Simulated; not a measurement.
A set of 12 reactions (ligand exchange), with CCSD(T)/CBS values in kJ/mol:

| reaction | ΔE |
| --- | --- |
| `F[SiH2]C1C[SiH2]1` + `N=C(N)S` → `N=C(S)N[SiH2]F` + `C1C[SiH2]1` | -46.0 |
| `C=CB[SiH2][SiH3]` + `O=CO` → `O=CO[SiH2][SiH3]` + `BC=C` | -84.8 |
| `CNB(F)[SiH3]` + `CCSS` → `CCSS[SiH3]` + `CNBF` | -82.3 |
| `BCC(C)=O` + `N[SiH]1CN1` → `BN[SiH]1CN1` + `CC(C)=O` | -132.0 |
| `N[Si@H](F)S[Si@@H](N)O` + `[OH][SnH3]` → `N[SiH](F)[O][SnH3]` + `N[SiH](O)S` | -61.3 |
| `C[SiH2]C[S][AlH2]` + `FCS` → `C[SiH2]SCF` + `C[S][AlH2]` | -91.3 |
| `F[SiH](F)[GeH3]` + H₂Se → `F[SiH](F)[SeH]` + GeH₄ | -59.2 |
| `[OH][SbH][NH][SiH3]` + `C#CS` → `C#CS[SiH3]` + `[NH2][SbH][OH]` | 2.6 |
| `[AlH2][SiH2]S` + `C[SiH](O)F` → `C[SiH](F)[O][AlH2]` + `[SiH3]S` | -163.9 |
| `C[SiH2][AlH][F]` + `C[SeH]` → `C[Se][AlH][F]` + `C[SiH3]` | -122.3 |
| `O[Si](O)(F)[SiH2]F` + `N[SiH](F)F` → `F[SiH2]N[SiH](F)F` + `O[SiH](O)F` | -100.2 |
| `[AlH2][NH][SiH2][SiH3]` + `OBF` → `FBO[SiH2][SiH3]` + `[NH2][AlH2]` | -31.5 |

Gas-phase electronic energies from the program, PBE0-D4/def2-TZVP geometries. CCSD(T)/CBS adds triple-zeta CCSD(T) − MP2 to the extrapolated MP2 energy (def2 sets, frozen cores). This one scheme is used for every species. DFT in def2-TZVPP. B3LYP here is the variant with VWN-RPA as its local correlation; programs differ in this. def2 core potentials past Kr. For Ge, Sb, Se, Sn outer-core shells are correlated without core-valence functions, which leaves a few kJ/mol of doubt a bond. Scalar relativity is left out up to krypton. Each species was taken in one conformer, which may not be the lowest.

Q: Give the mean, mean absolute and largest difference (level minus CCSD(T)/CBS, kJ/mol) for: r2SCAN-D4, PBE0-D4, B3LYP-D4, B2PLYP, PBE, r2SCAN, B3LYP, SCS-MP2/def2-TZVPP, CCSD(T)/def2-TZVPP, HF/def2-QZVPP, SCS-MP2/def2-QZVPP, HF/CBS(def2), MP2/CBS(def2), CCSD/CBS(def2). (Best estimate.)

A: The calculation gave: 
```tsv
level	mean	mean absolute	largest
r2SCAN-D4	2.2	3.7	9.7
PBE0-D4	7.5	8.9	18.5
B3LYP-D4	1.1	3.6	8.8
B2PLYP	-1.7	2.4	-7.0
PBE	10.4	13.1	26.4
r2SCAN	2.0	3.8	9.5
B3LYP	0.4	4.7	-9.4
SCS-MP2/def2-TZVPP	-4.1	4.7	-12.6
CCSD(T)/def2-TZVPP	0.7	2.4	3.5
HF/def2-QZVPP	-10.8	11.8	-33.0
SCS-MP2/def2-QZVPP	-4.7	5.0	-12.8
HF/CBS(def2)	-10.9	12.0	-33.3
MP2/CBS(def2)	-3.9	5.1	-11.6
CCSD/CBS(def2)	-1.1	1.7	-6.2
```

The largest T1 diagnostic in the set is 0.016, for `O=CO` (customary mark 0.02).

CCSD(T)/CBS is a level of theory with its own doubt, and the functionals carry their triple-zeta basis error, so these figures describe this set and don't rank the functionals.

Wall-clock times of runs on species here (3 to 14 atoms): PBE0-D4/def2-TZVPP single point (48 runs), 0.56 to 12 s each on 2 to 4 threads, plus one NVIDIA H100 GPU for one of the runs; r2SCAN-D4/def2-TZVPP single point (48 runs), 1.3 to 15 s each on 2 to 4 threads, plus one NVIDIA H100 GPU for one of the runs; CCSD(T)/def2-QZVPP single point (10 runs), 5.5 s to 8 min each on 2 to 4 threads, plus one NVIDIA H100 GPU for 3 of the runs; PBE0-D4/def2-TZVP vibrational analysis (35 runs), 4.5 s to 9.5 min each on 2 to 4 threads. They ran on various AMD EPYC, Arm Neoverse and Intel Xeon processors (where recorded). Some hosts and some GPUs were shared, so the times are rough. The program was a development build.
